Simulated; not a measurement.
Input

```yaml
crystal:
  lattice:
    - [5.3919379051, 0.0, 0.0]
    - [0.0, 5.3919379051, 0.0]
    - [0.0, 0.0, 5.3919379051]
  atoms:
    - { symbol: Ga, position: [0.0, 0.0, 0.0] }
    - { symbol: Ga, position: [0.5, 0.5, 0.5] }
    - { symbol: Ga, position: [0.25, 0.0, 0.5] }
    - { symbol: Ga, position: [0.75, 0.0, 0.5] }
    - { symbol: Ga, position: [0.5, 0.25, 0.0] }
    - { symbol: Ga, position: [0.5, 0.75, 0.0] }
    - { symbol: Ga, position: [0.0, 0.5, 0.25] }
    - { symbol: Ga, position: [0.0, 0.5, 0.75] }
hamiltonian:
  xc: pbe
  pseudopotentials:
    kind: paw
    paw:
      Ga: "pseudopotentials/Ga.paw"
basis:
  ecutwfc: 420
  fft_grid_basis: typed
kpoints:
  mp_grid: { grid: [5, 5, 5], shift: [0, 0, 0] }
magnetization:
  spin_polarized: false
scf:
  occupations: { method: fermi_dirac, width: 0.1 }
relax:
  max_steps: 60
  f_tol: 0.01
  cell: {}
```

Output

```
Engine: dft, x86_64-unknown-linux-gnu
Pseudopotentials: kind: paw
Pseudopotential: Ga, paw, valence charge 13, recommended cutoff 420 eV (normal) 
Functional definition: PBE
  parameter kappa = 0.804
  parameter beta = 0.06672455060314922
  exchange = pbe_x(kappa = kappa, mu = beta*pi^2/3)
  correlation = pbe_c(beta = beta)
Crystal: 8 atoms, lattice volume = 156.760 Å³
Basis set: ecut = 420 eV, 3071 PW (Γ), exchange–correlation on 80×80×80 points (8 copies of the dense FFT grid, shifted against one another)
Bands: 63, of which v1, the nominal top of the filled ones, is band 52 counted from 1 (51 counted from 0)
Symmetry: 48 space group operations
Space group: Pm-3n (ITA 223), of the structure as read, at distance tolerance 5.4e-5 Å
k-points: 10 of 125
Non-local potential: Ga, projectors of the file, l = 0: 2, l = 1: 2, l = 2: 3, l = 3: 1
PAW form: soft (Blöchl's): semilocal exchange-correlation on the pseudo side does not see the compensation charge
PAW one-centre angular grid: Ga, 590 points (default); XC on 64 Gauss nodes
Initial density: superposition of atomic densities (neutral atoms: chi_scale 0, normalization atom), corrected by the library's trained network
Initial wavefunctions: pseudopotential atomic-orbital guess
Functional: x = pbe(κ = 0.804, μ = 0.2195149727645171), c = pbe(β = 0.06672455060314922)
SCF iter   1: F=—  HF=-30263.798970 eV  |F-HF|=—  |Δ(HF+E_count)|=         —  Δρ=1.69e-3  dr2=3.00e-3  ethr=1.77e-3  ⟨swp⟩=5.8  Hψ=2168  notcnv=0
SCF iter   2: F=—  HF=-30263.794859 eV  |F-HF|=—  |Δ(HF+E_count)|=   4.11e-3  Δρ=6.79e-4  dr2=1.15e-3  ethr=2.89e-6  ⟨swp⟩=2.6  Hψ=1224  notcnv=0
SCF iter   3: F=—  HF=-30263.794687 eV  |F-HF|=—  |Δ(HF+E_count)|=   1.72e-4  Δρ=4.76e-4  dr2=3.25e-4  ethr=1.10e-6  ⟨swp⟩=2.0  Hψ=1141  notcnv=0
SCF iter   4: F=—  HF=-30263.794539 eV  |F-HF|=—  |Δ(HF+E_count)|=   1.48e-4  Δρ=1.19e-4  dr2=4.11e-5  ethr=3.12e-7  ⟨swp⟩=2.0  Hψ=1141  notcnv=0
SCF iter   5: F=—  HF=-30263.794489 eV  |F-HF|=—  |Δ(HF+E_count)|=   5.06e-5  Δρ=4.66e-5  dr2=1.69e-6  ethr=3.95e-8  ⟨swp⟩=2.0  Hψ=1142  notcnv=0
SCF iter   6: F=—  HF=-30263.794488 eV  |F-HF|=—  |Δ(HF+E_count)|=   5.00e-7  Δρ=8.62e-6  dr2=9.97e-8  ethr=9.62e-11  ⟨swp⟩=3.3  Hψ=2864  notcnv=0
SCF iter   7: F=-30263.794488 eV  HF=-30263.794488 eV  |F-HF|=2.42e-8  |Δ(HF+E_count)|=   8.98e-8  Δρ=5.06e-6  dr2=3.10e-8  ethr=9.58e-11  ⟨swp⟩=4.8  Hψ=2381  notcnv=0
SCF 1 converged in 7 iterations: F = -30263.794488 eV  dr2 = 3.10e-8
relax step   1: F+E_penalty+E_count = -30263.79448805 eV  Δ(F+E_penalty+E_count) = +0.000e0 eV  max|allowed force component| = 1.272e-17 eV/Å  Δτ_max = 0.0000 Å  P = -0.267 GPa  Ω = 156.760 Å³  (7 SCF iters, dr2 threshold 1.00e-7 eV, accepted)
...
SCF iter   5: F=—  HF=-30263.795153 eV  |F-HF|=—  |Δ(HF+E_count)|=  7.93e-10  Δρ=2.32e-7  dr2=5.98e-11  ethr=1.00e-12  ⟨swp⟩=3.1  Hψ=2852  notcnv=0
SCF iter   6: F=-30263.795153 eV  HF=-30263.795153 eV  |F-HF|=2.55e-11  |Δ(HF+E_count)|=  8.37e-11  Δρ=9.46e-8  dr2=7.60e-12  ethr=1.00e-12  ⟨swp⟩=4.8  Hψ=2293  notcnv=0
SCF 3 converged in 6 iterations: F = -30263.795153 eV  dr2 = 7.60e-12
relax step   3: F+E_penalty+E_count = -30263.79515306 eV  Δ(F+E_penalty+E_count) = +3.843e-4 eV  max|allowed force component| = 2.501e-17 eV/Å  Δτ_max = 0.0000 Å  P = +0.044 GPa  Ω = 155.704 Å³  stress off target by 4.41e-2 GPa  SCF on the basis re-selected at this cell (its energy is not comparable with the rows above)  (6 SCF iters)
basis re-selected at this cell: Δ(F+E_penalty+E_count) = +3.843e-4 eV, ΔP = +0.001 GPa vs the last step (what re-selecting the basis moved, of the pressure what is left beyond the Pulay correction that the steps carried, after the strain that the cell walked since its last selection, with what the two solves' SCF thresholds leave and, on support functions, any second-order correction that the steps lacked; it is no measure of the basis error at this ecutwfc). The dense FFT grid was sized anew with the basis: this SCF ran on 36×36×36 points, the steps before it on 40×40×40, so part of this shift can come from that change (see relax.cell in the input reference). This SCF's stress stands 4.41e-2 GPa from its target on what of the cell is left free (relax.cell.stress_tol is 5.00e-2 GPa) and its largest allowed force component is 2.50e-17 eV/Å (relax.f_tol is 1.00e-2 eV/Å): within both
SCF converged after 6 iterations
Free energy (F): -30263.795153 eV
Harris-Foulkes:  -30263.795153 eV  (|F-HF|=2.55e-11)
Internal energy: -30263.707491 eV  (E = F + TS)
E sigma→0 (E₀):  -30263.751322 eV
Entropy (-TS):   -0.087662 eV (-10.958 meV/atom)
Fermi energy:    9.453152 eV
--- Per-component energies (eV) ---
  E_band       = -319.688007
  E_kinetic    = 915.169069
  E_local      = -14474.342473  (includes V_loc(G=0)·N_el)
  E_nonlocal   = 3375.730310
  E_hartree    = 6784.280942
  E_xc         = -554.796544
  E_vxc        = -464.371198  (∫ρ·V_xc dr)
  E_paw        = -15881.428174  (= ΣΔE_a)
  E_vpaw       = -3240.434932  (= ΣTr[D̂ρ^β])
  E_aug_tail   = -0.000717  (compensation charges beyond the density's cutoff)
  E_ewald      = -10428.319904
  E_smearing   = -0.087662  (= −TS)
  E_closure    = -0.000000  (closes the sum)
  Σ components = -30263.795153   (vs F -30263.795153, Δ=0.00e0)
--- Forces (eV/Å), atoms counted from 1 ---
  atom   1  Ga    -0.00000000     0.00000000     0.00000000
  atom   2  Ga     0.00000000     0.00000000     0.00000000
  atom   3  Ga     0.00000000     0.00000000    -0.00000000
  atom   4  Ga    -0.00000000    -0.00000000     0.00000000
  atom   5  Ga     0.00000000     0.00000000    -0.00000000
  atom   6  Ga    -0.00000000     0.00000000     0.00000000
  atom   7  Ga     0.00000000     0.00000000     0.00000000
  atom   8  Ga    -0.00000000    -0.00000000    -0.00000000
  max |Σ_I F_I| component: 2.66e-17 eV/Å
--- Stress (GPa, compression-positive) ---
        0.044069       0.000000      -0.000000
        0.000000       0.044069       0.000000
       -0.000000       0.000000       0.044069
  P = ⅓ Tr σ = 0.0441 GPa (0.441 kbar)
--- Relaxed structure (2 steps of the walk, 2 accepted, 1 SCFs on fresh bases) ---
  F+E_penalty+E_count = -30263.79515306 eV   max|allowed force component| = 2.501e-17 eV/Å   (the final SCF, on the basis selected at the relaxed cell)
  cell:  # Å, volume = 155.7043 Å³
    - [5.379808858243929, 7.703719777548943e-34, 2.5679065925163143e-34]
    - [7.703719777548943e-34, 5.379808858243929, -1.2839532962581572e-34]
    - [2.5679065925163143e-34, -1.2839532962581572e-34, 5.379808858243929]
  atoms:
    - { symbol: Ga, position: [-3.692792336924951e-35, 2.492867371022385e-35, 4.09276732555914e-36] }
    - { symbol: Ga, position: [0.5, 0.5, 0.5] }
    - { symbol: Ga, position: [0.25, -4.353216155367449e-35, 0.5] }
    - { symbol: Ga, position: [0.75, 7.06932538051125e-36, 0.5] }
    - { symbol: Ga, position: [0.5, 0.25, 7.06932538051124e-36] }
    - { symbol: Ga, position: [0.5, 0.75, 7.06932538051124e-36] }
    - { symbol: Ga, position: [5.98102134166938e-35, 0.5, 0.25] }
    - { symbol: Ga, position: [7.171644563650219e-35, 0.5, 0.75] }
```

Cost: the PBE relaxation behind this (8 atoms in its input) took 21 s on 2 threads (processor not recorded). The program was a development build.
